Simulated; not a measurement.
**TiO, rocksalt type: two electronic states of one cell**

An SCF can end in more than one state. Here TiO, rocksalt type, a known structure type filled with other elements, at an estimated volume, is run from each state found earlier: which lies lowest, and what else changes?

Program: an electronic-structure code. Level of theory: DFT, r2SCAN, plane waves, PAW. These are calculated values, not measurements.

## (1) The system as given

Symmetry: Fm-3m, No. 225, cubic system. Conventional cell: a = 4.516 Å, b = 4.516 Å, c = 4.516 Å, α = 90.00°, β = 90.00°, γ = 90.00°. Ti (site symmetry m-3m) is surrounded by 6 O at 2.26 Å. Around O (site symmetry m-3m) lie 6 Ti at 2.26 Å.

The coordinates stand in the input below.

The states: A, no atom with a moment over 0.3 μB (collinear spin); B, Ti1 up, Ti2 down (collinear spin). Each run reads its own saved solution as saved_state.

## (2) Run from state A

Contents of input.yaml:

```yaml
crystal:
  lattice:
    - [2.25775104, 2.25775104, 0.0]
    - [-2.25775104, 2.25775104, 0.0]
    - [0.0, 0.0, 4.51550208]
  atoms:
    - { symbol: Ti, position: [0.0, 0.0, 0.0], spin: 2.0 }
    - { symbol: Ti, position: [0.5, 0.5, 0.5], spin: 2.0 }
    - { symbol: O, position: [0.0, 0.0, 0.5] }
    - { symbol: O, position: [0.5, 0.5, 0.0] }
kpoints:
  mp_grid: { grid: [7, 7, 5], shift: [0, 0, 0] }
magnetization:
  spin_polarized: true
scf:
  occupations: { method: fermi_dirac, width: 0.0358 }
  lower_state_search: "off"
  max_iter: 200
hamiltonian:
  pseudopotentials: { kind: paw }
  xc: r2scan
basis:
  ecutwfc: 500
  fft_grid_basis: typed
output:
  forces: true
  stress: true
  eigenvalues: true
  bader: true
  populations: true
  elf: true
  write_potential: true
  volumetric_format: npy
  dos:
    e_range: [-12, 8]
    de: 0.05
    projected: { site_lists: { O: [O], Ti: [Ti] } }
checkpoint:
  read: saved_state
```

## (4) Run from state B

Edit input.yaml of step 2 so:

```diff
@@ -7,3 +7,3 @@
     - { symbol: Ti, position: [0.0, 0.0, 0.0], spin: 2.0 }
-    - { symbol: Ti, position: [0.5, 0.5, 0.5], spin: 2.0 }
+    - { symbol: Ti, position: [0.5, 0.5, 0.5], spin: -2.0 }
     - { symbol: O, position: [0.0, 0.0, 0.5] }
@@ -12,2 +12,13 @@
   mp_grid: { grid: [7, 7, 5], shift: [0, 0, 0] }
+  band_path:
+    path:
+      - [0.0, 0.0, 0.0]
+      - [0.5, 0.5, 0.0]
+      - [0.625, 0.375, 0.25]
+      - [0.75, 0.0, 0.0]
+      - [0.0, 0.0, 0.0]
+      - [0.5, 0.0, 0.5]
+      - [0.75, 0.25, 0.0]
+      - [0.5, 0.5, 0.0]
+    npoints: 8
 magnetization:
```

(Steps that only read results are left out.)

**Question.** What will these runs give? Wanted: for each run, free energy; largest site moment; size of the net moment; gap; pressure; largest force.

The runs gave:

```
state  free energy (meV/atom)  largest site moment (μB)  size of the net moment (μB/cell)  gap (eV)  pressure (GPa)  largest force (eV/Å)  SCF cycles
    A                    72.1                      0.00                              0.00     metal           -29.2                  0.00          26
    B                     0.0                      1.06                              0.00     metal           -22.0                  0.00          12
```

What this shows: State B lies lowest, 72.1 meV per atom under state A. At the same volume their pressures differ by 7.2 GPa, the state with the larger moments having the higher pressure, so it wants the larger volume. Every run converged, so convergence alone does not show that a state is the lowest.

Timing: of two timed runs behind this (inputs of 4 atoms), the shorter took 34 s of wall time and the longer 45 s, on one thread (processor not recorded). The program was a development build.
